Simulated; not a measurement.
The cell is Al3BP4, ordered on the zincblende lattice (P-43m) with 8 atoms a cell; cell and atoms were relaxed with r2SCAN. Space group P-43m (No. 215), cubic; conventional cell a = 5.256 Å, 18.15 Å³ an atom. B has 4 P at 2.06 Å; P has 1 B at 2.06 Å and 3 Al at 2.35 Å; Al has 4 P at 2.35 Å.

```xyz
8
Lattice="5.2555 0.0000 0.0000 0.0000 5.2555 0.0000 0.0000 0.0000 5.2555" Properties=species:S:1:pos:R:3 pbc="T T T"
B     0.0000    0.0000    0.0000
P     1.1920    1.1920    1.1920
Al    2.6278    2.6278    0.0000
P     4.0636    4.0636    1.1920
Al    2.6278    0.0000    2.6278
P     4.0636    1.1920    4.0636
Al    0.0000    2.6278    2.6278
P     1.1920    4.0636    4.0636
```

The questions ask for values computed with a plane-wave code on this geometry. (Calculated; spin-unpolarised; the phase may be known or hypothetical.)

Given (6×6×6 mesh): r2SCAN gives an indirect gap of 1.31 eV, from Γ to R; the least direct gap is 1.56 eV at M–Γ (0.80 of the way from M).

Problem. Estimate the gap with PBE on 6×6×6.

Solution. PBE gives an indirect gap of 1.07 eV, from Γ to R; the least direct gap is 1.31 eV at M–Γ (0.80 of the way from M). The gap differs by -0.24 eV from r2SCAN's.

Problem. What does HSE06 give for the gap (4×4×4 mesh)?

Solution. With HSE06 the valence top lies at Γ and the conduction bottom at R, 1.78 eV higher; the smallest vertical gap, at M–Γ (0.80 of the way from M), is 1.99 eV. The gap differs by +0.47 eV from r2SCAN's.

Problem. How does the gap change from r2SCAN to PBE0 (4×4×4)?

Solution. PBE0 gives an indirect gap of 2.45 eV, from Γ to R; the least direct gap is 2.66 eV at M–Γ (0.80 of the way from M). The gap differs by +1.14 eV from r2SCAN's.

Problem. Roughly how does the cost of the HSE06 run (4×4×4) compare with r2SCAN's (6×6×6)?

Solution. About 9 times as much (4 core-minutes against 25 core-seconds, on 4 threads of Arm Neoverse V1 (shared host)).

The meshes of the hybrids are coarse, so their gaps aren't converged to the digits shown.
